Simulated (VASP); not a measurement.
Here is a VASP 6.6.1 calculation.

File INCAR:

```
PREC = Accurate
ENCUT = 520
EDIFF = 1E-6
ISMEAR = 0
SIGMA = 0.05
LREAL = False
LASPH = True
NELM = 100
ALGO = Normal
ISIF = 2
LWAVE = False
LCHARG = True
ISPIN = 2
MAGMOM = -0.19 0
LORBIT = 11
LMAXMIX = 4
LDAU = True
LDAUTYPE = 2
LDAUL = 2 -1
LDAUU = 4 0
LDAUJ = 0 0
LDAUPRINT = 1
GGA = PS
LELF = True
LVHAR = True
NBANDS = 19
```

Contents of KPOINTS:

```
regular mesh
0
Gamma
  5 5 5
```

File POSCAR:

```
TePd
1.0
    4.0347723400      0.0000000000      0.0000000000
   -2.0173861700      3.4942153400      0.0000000000
    0.0000000000      0.0000000000      3.9377379000
Pd Te
1 1
Direct
    0.0000000000      0.0000000000      0.0000000000
    0.6666666667      0.3333333333      0.5000000000
```

Potentials or basis: VASP PAW PBE potentials, release 64 (Pd, Te).

Launch:

```sh
$ cat potpaw_PBE.64/Pd/POTCAR potpaw_PBE.64/Te/POTCAR > POTCAR
$ mpirun -np 1 vasp_std > vasp.out
```

(1) Predict the band gap on the k mesh.

(2) Predict the net moment.

(3) What does it give for the pressure?

## Answers

(1) none (metal or under the smearing width).

(2) 0.00 μB per cell.

(3) -15.0 GPa.

Caveat: the PAW data sets were made with another functional, which shifts forces and pressure a little; the U is typed as a test and isn't derived for this compound.

Run time: the PBEsol+U single point behind this (2 atoms in its input) took 29 s on one MPI rank of Intel Xeon Platinum 8488C (Sapphire Rapids). The host was shared with other jobs.
